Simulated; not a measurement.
BeBr2, CdI2 type, relaxed with r2SCAN+rVV10. Be is surrounded by 6 Br at 2.43 Å; Br is surrounded by 3 Be at 2.43 Å.

Space group P-3m1 (No. 164). a = 3.485 Å, b = 3.485 Å, c = 6.100 Å, α = 90.00°, β = 90.00°, γ = 120.00°
```
atom  site  symmetry       x       y       z
  Be    1a      -3m.  0.0000  0.0000  0.0000
  Br    2d       3m.  0.3333  0.6667  0.2240
```

3 runs of the program on this cell differ in the functional (and in the settings that go with it). Levels are in eV from each run's valence top; v1 is the last filled band, c1 the first empty one.

Run A, mean stress +0.5 GPa (compression positive):
```
point     v2     v1    c1    c2
    Γ  -0.16  -0.16  6.24  6.65
    M  -1.03  -0.44  5.58  7.28
    K  -1.40  -1.40  6.18  9.72
    A  -0.21  -0.21  6.65  7.47
    L  -0.94  -0.62  5.51  7.58
    H  -0.74  -0.74  7.25  8.08
```

Run B, mean stress +0.1 GPa (compression positive):
```
point     v2     v1    c1     c2
    Γ  -0.17  -0.17  7.19   7.61
    M  -1.09  -0.46  6.55   8.26
    K  -1.48  -1.48  7.17  10.82
    A  -0.23  -0.23  7.62   8.47
    L  -1.00  -0.65  6.48   8.55
    H  -0.78  -0.78  8.31   9.08
```

Run C, mean stress +0.2 GPa (compression positive):
```
point     v2     v1    c1     c2
    Γ  -0.18  -0.18  6.55   6.95
    M  -1.08  -0.45  6.04   7.64
    K  -1.46  -1.46  6.68  10.13
    A  -0.24  -0.24  6.95   7.81
    L  -0.98  -0.64  5.96   7.98
    H  -0.77  -0.77  7.76   8.48
```

Task: Match the runs to r2SCANh, DDH-PBE0, r2SCAN0.

Result: A is r2SCANh, B is r2SCAN0, C is DDH-PBE0. In order of the gap: r2SCANh 5.46, DDH-PBE0 5.91, r2SCAN0 6.42 eV.

Note: simulated data, non-magnetic, for a generated structure that need not be the stable one.

The runs are scalar-relativistic, without spin-orbit coupling.

The program warns that its thresholds are loose for a hybrid's stress.

The meshes of the hybrids are coarse, so their gaps aren't converged to the digits shown.

Timing: 7 timed runs behind this (inputs of 3 atoms) took 2.9 s to 1.8 min of wall time each (median 37 s), on 2 threads of Arm Neoverse V1. Among them: PBE band structure, 2.9 s; r2SCAN+rVV10 relaxation, 27 s; r2SCANh single point, 99 s; r2SCAN0 single point, 1.8 min. Launch command: `dft run input.yaml --threads 2 --pin off --max-ram 2211MiB --backend cpu --events-out ev --progress --plain --runs-dir out`. Each time covers all that its run computed. The hosts were shared with other jobs. The program was a development build.
